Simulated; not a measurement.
**NaI: a single-point run**

The task is a single-point run on NaI. The structure is shown as the input types it.

Program: an electronic-structure code. Level of theory: density functional or hybrid calculation with the settings of its input, plane waves (as first typed). These are calculated values, not measurements.

4 further runs of the same task are left out: 1 for a known fault of the program, 3 that didn't finish.

**1. Starting point**

The structure is cubic, space group Fm-3m (No. 225). Conventional cell: a = 6.459 Å, b = 6.459 Å, c = 6.459 Å, α = 90.00°, β = 90.00°, γ = 90.00°. Na (site symmetry m-3m) is surrounded by 6 I at 3.23 Å. I (site symmetry m-3m) is surrounded by 6 Na at 3.23 Å.

As a file:

```
Na I
1.0
     0.00000    3.22972    3.22972
     3.22972    0.00000    3.22972
     3.22972    3.22972    0.00000
Na I
1 1
Direct
  0.00000 0.00000 0.00000
  0.50000 0.50000 0.50000
```

**2. Input and run**

input.yaml

```yaml
crystal:
  lattice:
    - [0.0, 3.2297205894, 3.2297205894]
    - [3.2297205894, 0.0, 3.2297205894]
    - [3.2297205894, 3.2297205894, 0.0]
  atoms:
    - { symbol: Na, position: [0.0, 0.0, 0.0] }
    - { symbol: I, position: [0.5, 0.5, 0.5] }
kpoints:
  mp_grid: { grid: [6, 6, 6] }
hamiltonian:
  xc: r2scan
scf:
  occupations: { method: methfessel_paxton, width: 1.5 }
  n_extra_bands: 4
output:
  forces: true
  stress: true
  eigenvalues: true
```

On the command line:

```
dft run input.yaml --threads 4 --pin off --max-ram 3686MiB --backend cpu --events-out ev --progress --plain --runs-dir out
```

**Question.** How will this run end, and is anything wrong with its input?

The run converged and reported no error. Convergence says nothing about whether the input makes sense.

In the input, scf.occupations.method is methfessel_paxton; scf.occupations.width is 1.5. Occupations are smeared over electronvolts, wider than many features of the bands.

To check: delete scf.occupations.width (the default then holds) and set scf.occupations.method to fixed.

Time and hardware: of two timed runs behind this (inputs of 2 atoms), the shorter needed 5 s of wall time and the longer 6.6 s, on 4 threads (processor not recorded). For example: r2SCAN single point, 5 s. The program was a development build.
